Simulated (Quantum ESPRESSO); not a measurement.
# GaN (F-43m): zone-centre phonons, part 3 of 5

Aim: the zone-centre modes of GaN (F-43m).

Quantum ESPRESSO 7.5; DFT PBE, scalar-relativistic, plane waves, PseudoDojo norm-conserving pseudopotentials.

So far. Step 5 (Linear response at Γ): The acoustic modes at Γ come out as far as 1.9 cm⁻¹ from zero, where they should vanish, a small numerical error; the Born charges miss their sum rule by 0.0014 e, which is good. Step 6 (Modes with the sum rule): The rule moves no optical mode by more than 0.1 cm⁻¹.

**7. Check by a frozen phonon**

The atoms are moved along one mode, by 0.015 Å at most in any Cartesian component, and the restoring forces give its frequency without the response code: a check of the response kernel of this functional.

Contents of frozen.in:

```
&CONTROL
  calculation = 'scf'
  prefix      = 'x'
  outdir      = './tmp'
  pseudo_dir  = './pseudo'
  tprnfor     = .true.
/
&SYSTEM
  ibrav       = 2
  celldm(1)   = 8.59714919
  nat         = 2
  ntyp        = 2
  ecutwfc     = 92.0
  occupations = 'fixed'
  nbnd        = 11
/
&ELECTRONS
  conv_thr         = 1.0d-11
  mixing_beta      = 0.7
  electron_maxstep = 100
/
ATOMIC_SPECIES
 Ga     69.7230  Ga.upf
 N      14.0070  N.upf
ATOMIC_POSITIONS crystal
 Ga     0.000805087  -0.000805087  -0.000519828
 N      0.745993257   0.754006743   0.752587511
K_POINTS automatic
 12 12 12 0 0 0
```

On the command line:

```bash
$ OMP_NUM_THREADS=1 mpirun -n 4 pw.x -nk 4 -in frozen.in > frozen.out
```

The log of the run:

```text
[banner, memory and clock lines left out]
Program PWSCF v.7.5

     G-vector sticks info

     bravais-lattice index     =            2
     lattice parameter (alat)  =       8.5971  a.u.
     unit-cell volume          =     158.8559 (a.u.)^3
     number of atoms/cell      =            2
     number of atomic types    =            2
     number of electrons       =        18.00
     number of Kohn-Sham states=           11
     kinetic-energy cutoff     =      92.0000  Ry
     charge density cutoff     =     368.0000  Ry
     scf convergence threshold =      1.0E-11
     mixing beta               =       0.7000
     number of iterations used =            8  plain     mixing
     Exchange-correlation= PBE
                           (   1   4   3   4   0   0   0)

     celldm(1)=   8.597149  celldm(2)=   0.000000  celldm(3)=   0.000000
     celldm(4)=   0.000000  celldm(5)=   0.000000  celldm(6)=   0.000000

     crystal axes: (cart. coord. in units of alat)
               a(1) = (  -0.500000   0.000000   0.500000 )
               a(2) = (   0.000000   0.500000   0.500000 )
               a(3) = (  -0.500000   0.500000   0.000000 )

     reciprocal axes: (cart. coord. in units 2 pi/alat)
               b(1) = ( -1.000000 -1.000000  1.000000 )
               b(2) = (  1.000000  1.000000  1.000000 )
               b(3) = ( -1.000000  1.000000 -1.000000 )

     PseudoPot. # 1 for Ga read from file:
     ./pseudo/Ga.upf
     Pseudo is Norm-conserving + core correction, Zval = 13.0
     Using radial grid of 1902 points,  6 beta functions with:
                l(1) =   0
                l(2) =   0
                l(3) =   1
                l(4) =   1
                l(5) =   2
                l(6) =   2

     PseudoPot. # 2 for N  read from file:
     ./pseudo/N.upf
     Pseudo is Norm-conserving + core correction, Zval =  5.0
     Using radial grid of 1058 points,  4 beta functions with:
                l(1) =   0
                l(2) =   0
                l(3) =   1
                l(4) =   1

     atomic species   valence    mass     pseudopotential
     Ga               13.00    69.72300     Ga( 1.00)
     N                 5.00    14.00700     N ( 1.00)

     No symmetry found

   Cartesian axes

     site n.     atom                  positions (alat units)
         1        Ga     tau(   1) = (  -0.0001426  -0.0006625   0.0000000  )
         2        N      tau(   2) = (  -0.7492904   0.7532971   0.7500000  )

     number of k points=   868

     Number of k-points >= 100: set verbosity='high' to print them.

     Dense  grid:    18907 G-vectors     FFT dimensions: (  40,  40,  40)

     Initial potential from superposition of free atoms

     starting charge      17.9973, renormalised to      18.0000
     Starting wfcs are   13 randomized atomic wfcs

     per-process dynamical memory:   107.0 Mb

     Self-consistent Calculation

     iteration #  1     ecut=    92.00 Ry     beta= 0.70
     Davidson diagonalization with overlap
     ethr =  1.00E-02,  avg # of iterations =  3.0

     total energy              =    -173.51746922 Ry
     estimated scf accuracy    <       0.51984237 Ry

     iteration #  2     ecut=    92.00 Ry     beta= 0.70
     Davidson diagonalization with overlap
     ethr =  2.89E-03,  avg # of iterations =  2.6

     total energy              =    -173.67129389 Ry
     estimated scf accuracy    <       0.51604845 Ry

     iteration #  3     ecut=    92.00 Ry     beta= 0.70
     Davidson diagonalization with overlap
     ethr =  2.87E-03,  avg # of iterations =  2.0

     negative rho (up, down):  5.214E-07 0.000E+00

     total energy              =    -173.75746458 Ry
     estimated scf accuracy    <       0.00397151 Ry

     iteration #  4     ecut=    92.00 Ry     beta= 0.70
     Davidson diagonalization with overlap
     ethr =  2.21E-05,  avg # of iterations =  4.9

     total energy              =    -173.75996369 Ry
     estimated scf accuracy    <       0.00749935 Ry

     iteration #  5     ecut=    92.00 Ry     beta= 0.70
     Davidson diagonalization with overlap
     ethr =  2.21E-05,  avg # of iterations =  2.0

     total energy              =    -173.76044601 Ry
     estimated scf accuracy    <       0.00070100 Ry

     iteration #  6     ecut=    92.00 Ry     beta= 0.70
     Davidson diagonalization with overlap
     ethr =  3.89E-06,  avg # of iterations =  2.0

     total energy              =    -173.76043467 Ry
     estimated scf accuracy    <       0.00017974 Ry

     iteration #  7     ecut=    92.00 Ry     beta= 0.70
     Davidson diagonalization with overlap
     ethr =  9.99E-07,  avg # of iterations =  2.2

     total energy              =    -173.76045406 Ry
     estimated scf accuracy    <       0.00001447 Ry

     iteration #  8     ecut=    92.00 Ry     beta= 0.70
     Davidson diagonalization with overlap
     ethr =  8.04E-08,  avg # of iterations =  3.2

     total energy              =    -173.76045949 Ry
     estimated scf accuracy    <       0.00000034 Ry

     iteration #  9     ecut=    92.00 Ry     beta= 0.70
     Davidson diagonalization with overlap
     ethr =  1.87E-09,  avg # of iterations =  3.2

     total energy              =    -173.76045884 Ry
     estimated scf accuracy    <       0.00000194 Ry

     iteration # 10     ecut=    92.00 Ry     beta= 0.70
     Davidson diagonalization with overlap
     ethr =  1.87E-09,  avg # of iterations =  2.9

     total energy              =    -173.76045913 Ry
     estimated scf accuracy    <       0.00000002 Ry

     iteration # 11     ecut=    92.00 Ry     beta= 0.70
     Davidson diagonalization with overlap
     ethr =  1.27E-10,  avg # of iterations =  2.8

     total energy              =    -173.76045914 Ry
     estimated scf accuracy    <          2.5E-09 Ry

     iteration # 12     ecut=    92.00 Ry     beta= 0.70
     Davidson diagonalization with overlap
     ethr =  1.39E-11,  avg # of iterations =  1.4

     total energy              =    -173.76045914 Ry
     estimated scf accuracy    <          6.2E-10 Ry

     iteration # 13     ecut=    92.00 Ry     beta= 0.70
     Davidson diagonalization with overlap
     ethr =  3.46E-12,  avg # of iterations =  2.2

     total energy              =    -173.76045914 Ry
     estimated scf accuracy    <          3.1E-10 Ry

     iteration # 14     ecut=    92.00 Ry     beta= 0.70
     Davidson diagonalization with overlap
     ethr =  1.75E-12,  avg # of iterations =  2.0

     End of self-consistent calculation

     Number of k-points >= 100: set verbosity='high' to print the bands.

     highest occupied, lowest unoccupied level (ev):    10.1805   11.7193

!    total energy              =    -173.76045914 Ry
     estimated scf accuracy    <          1.4E-12 Ry

     The total energy is the sum of the following terms:
     one-electron contribution =     -54.30224016 Ry
     hartree contribution      =      44.22339360 Ry
     xc contribution           =     -48.09712832 Ry
     ewald contribution        =    -115.58448425 Ry

     convergence has been achieved in  14 iterations

     Forces acting on atoms (cartesian axes, Ry/au):

     atom    1 type  1   force =     0.00173597    0.00805082   -0.00013615
     atom    2 type  2   force =    -0.00173597   -0.00805082    0.00013615

     Total force =     0.011649     Total SCF correction =     0.000002

     XML data file, charge density, pseudopotentials, collected wavefunctions
```

It took 1.7 min on 4 MPI ranks of Arm Neoverse V2, shared host; 6.9 min of CPU time.

Read from the output:

```
gap on the k-mesh              : 1.539 eV
frequency from the forces      : 517.6 cm⁻¹
frequency from linear response : 517.7 cm⁻¹
```

The forces give 517.6 cm⁻¹ against 517.7 cm⁻¹ from linear response after the sum rule.

**8. The LO-TO splitting (1 0 0)**

A longitudinal polar mode sets up a macroscopic field that stiffens it; the term hangs on the direction from which q goes to zero.

Contents of dynmat.in:

```
&INPUT
  fildyn = 'g.dyn'
  asr    = 'simple'
  fileig = 'dynmat.eig'
  q(1)   = 1.0
  q(2)   = 0.0
  q(3)   = 0.0
/
```

On the command line:

```bash
$ dynmat.x -in dynmat.in > dynmat.out
```

The log of the run:

```text
[banner, memory and clock lines left out]
Program DYNMAT v.7.5

     Reading Dynamical Matrix from file g.dyn
     ...Force constants read
     ...epsilon and Z* read

     Polarizability (A^3 units)
     multiply by 0.366836 for Clausius-Mossotti correction
         9.699782   -0.000000   -0.000000
        -0.000000    9.699782    0.000000
        -0.000000    0.000000    9.699782

     IR activities are in (D/A)^2/amu units

# mode   [cm-1]    [THz]      IR
    1     -0.00   -0.0000    0.0000
    2     -0.00   -0.0000    0.0000
    3      0.00    0.0000    0.0000
    4    517.70   15.5203   14.3999
    5    517.70   15.5203   14.3999
    6    692.24   20.7528   14.3999
```

Elapsed: 0.45 s, on 1 thread.

Numbers from this step:

| Quantity | Value |
| --- | --- |
| highest mode moved by the LO-TO term | 692.2 cm⁻¹ |

Zone-centre frequencies as printed; negative means imaginary. Modes:

| mode | frequency (cm⁻¹) |
| --- | --- |
| 1 | 0 |
| 2 | 0 |
| 3 | 0 |
| 4 | 517.7 |
| 5 | 517.7 |
| 6 | 692.2 |

The field moves one mode, from 518 to 692 cm⁻¹; the others stay.

**9. Ground state, volume × 0.94**

Bonds stiffen under compression, so frequencies follow the volume; the atoms are not relaxed anew.

Contents of scf.in:

```
&CONTROL
  calculation = 'scf'
  prefix      = 'x'
  outdir      = './tmp'
  pseudo_dir  = './pseudo'
  tprnfor     = .true.
  tstress     = .true.
/
&SYSTEM
  ibrav       = 2
  celldm(1)   = 8.42164792
  nat         = 2
  ntyp        = 2
  ecutwfc     = 92.0
  occupations = 'fixed'
  nbnd        = 11
/
&ELECTRONS
  conv_thr         = 1.0d-12
  mixing_beta      = 0.7
  electron_maxstep = 100
/
ATOMIC_SPECIES
 Ga     69.7230  Ga.upf
 N      14.0070  N.upf
ATOMIC_POSITIONS crystal
 Ga     0.000000000   0.000000000   0.000000000
 N      0.750000000   0.750000000   0.750000000
K_POINTS automatic
 12 12 12 0 0 0
```

On the command line:

```bash
$ OMP_NUM_THREADS=1 mpirun -n 4 pw.x -nk 4 -in scf.in > scf.out
```

The log of the run:

```text
[banners, grids, parts of the stress and lines that vanish by symmetry left out]
[banner, memory and clock lines left out]
Program PWSCF v.7.5

[...]
kinetic-energy cutoff     =      92.0000  Ry
     charge density cutoff     =     368.0000  Ry
     scf convergence threshold =      1.0E-12
[...]
Exchange-correlation= PBE
                           (   1   4   3   4   0   0   0)
[...]
24 Sym. Ops. (no inversion) found
[...]
number of k points=    72
[...]
End of self-consistent calculation
[...]
highest occupied, lowest unoccupied level (ev):    11.1435   13.1233
!    total energy              =    -173.75682418 Ry
[...]
convergence has been achieved in  15 iterations
[...]
atom    1 type  1   force =    -0.00000000    0.00000000   -0.00000000
     atom    2 type  2   force =     0.00000000    0.00000000    0.00000000
     Total force =     0.000000     Total SCF correction =     0.000000
[...]
total   stress  (Ry/bohr**3)                   (kbar)     P=      122.66
[...]
XML data file, charge density, pseudopotentials, collected wavefunctions
```

It took 10 s on 4 MPI ranks.

Numbers from this step:

| Property | Result |
| --- | --- |
| volume per atom | 11.06 Å³ |
| pressure | 12.27 GPa |
| gap on the k-mesh | 1.980 eV |

(Part 3 of 5 ends here.)

[Host names and launcher messages were left out of these logs when they were recorded.]

[Logs are printed without paths, hosts, clocks, repeated set-up lines and the standing remarks that a program may print on its own settings, such as how far it seeks lower states.]

[Hosts, paths, dates, database ids (printed as entryN), source tags and the programs' standing remarks are cut or masked in the printed files.]
